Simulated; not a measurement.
Charge transition levels of N started on an O site in cubic perovskite KTaO3

Supercell of 40 atoms (a = 7.971 Å, b = 7.971 Å, c = 7.971 Å, α = 90.00°, β = 90.00°, γ = 90.00°), the single k point (¼, ¼, ¼) without its symmetry partners, the program with PAW and plane waves, without spin–orbit coupling. Each charge state was relaxed with PBEsol; other functionals are single points on PBEsol atoms; where several starts ran, each row takes the lowest. The valence top and gap of the host come from its small cell on a dense mesh, with the band extrema sought between the mesh points, lined up by the mean potential. Energies hold the monopole and alignment terms (assumed dielectric constant 200) and put the Fermi level at the host's valence top.

PBEsol (host gap 2.13 eV):

| charge | energy less that of q = 0 (eV) | moment (μB) | nearest atoms to the placed atom or the middle of the vacant sites (Å) |
| --- | --- | --- | --- |
| 0 | 0.000 | 1.0 | Ta 2.01, Ta 2.01, O 2.79, O 2.79, O 2.79, O 2.79 |
| −1 | 0.665 | 0 (no spin) | Ta 1.94, Ta 1.95, K 2.80, K 2.81, K 2.81, K 2.81 |

**Question.** Where do the PBEsol transition levels lie? A level (q/q′) is [E(q′) − E(q)]/(q − q′).

**Answer.** Among the charges computed, from the valence top: (0/−1) at 0.66 eV.

**Question.** With a host gap of 3.59 eV, estimate where HSE06 puts the levels of the charges 0, −1.

**Answer.** Among the charges computed, from the valence top: (0/−1) at 1.72 eV.

HSE06 (host gap 3.59 eV):

```csv
charge,energy less that of q = 0 (eV),moment (μB),nearest atoms to the placed atom or the middle of the vacant sites (Å)
0,0.000,1.0,"Ta 2.01, Ta 2.01, O 2.79, O 2.79, O 2.79, O 2.79"
−1,1.715,0 (no spin),"Ta 1.94, Ta 1.95, K 2.80, K 2.81, K 2.81, K 2.81"
```

**Question.** By HSE06 the formation energies against the elements at the valence top are 5.44 eV (q = 0), 7.16 eV (q = −1). Which of these states is stable with the Fermi level 0.90 eV above the valence top?

**Answer.** E(q) + q·E_F gives 5.44 eV (q = 0), 6.26 eV (q = −1), so q = 0 (charges beyond the list could lie lower).

Semilocal functionals tend to spread a hole or an electron that a hybrid traps, and a hybrid on PBEsol atoms lacks the distortion that traps it.

The ideal cubic host may itself distort around the defect, which enters these energies.

Nitrogen on the oxygen site acts as a deep acceptor in both functionals: the (0/−1) level lies in the lower third of the PBEsol gap and near the middle of the HSE06 gap. Nitrogen has one valence electron fewer than oxygen, and its lower electronegativity places its 2p states above the O 2p states that form the valence top. The neutral moment of 1.0 μB fits a single hole, probably in a N 2p orbital. Capturing an electron fills this shell and shortens the nearest Ta distances from 2.01 to 1.94 and 1.95 Å, as expected from the stronger attraction between a nitride-like ion and Ta⁵⁺.

The higher HSE06 level probably reflects, at least in part, a lowering of the O 2p band edge relative to the N-derived state. With either functional, substitutional N would be a poor source of free holes, but it can compensate donors by taking up their electrons. These thermodynamic levels do not by themselves establish the onset or strength of visible-light absorption.

Wall time of the runs, where recorded: PBEsol single point (6 runs), 0.3 to 7.3 s each on 7 to 8 threads, plus one NVIDIA GB300 GPU for 2 of the runs; PBEsol relaxation (2 runs, 40 atoms), 3 to 14 s each on one NVIDIA GB200 GPU, with 8 threads; HSE06 single point (8 runs), 3.9 s to 7.6 min each on 7 to 8 threads, plus one NVIDIA GB200 or GB300 GPU for 4 of the runs. They ran on 7 to 8 threads of Arm Neoverse V2 (where recorded), plus one NVIDIA GB200 or GB300 GPU for 8 of the runs. The times give a sense of scale, and aren't a controlled comparison. Some machines were shared, so the times are rough. The program was a development build.
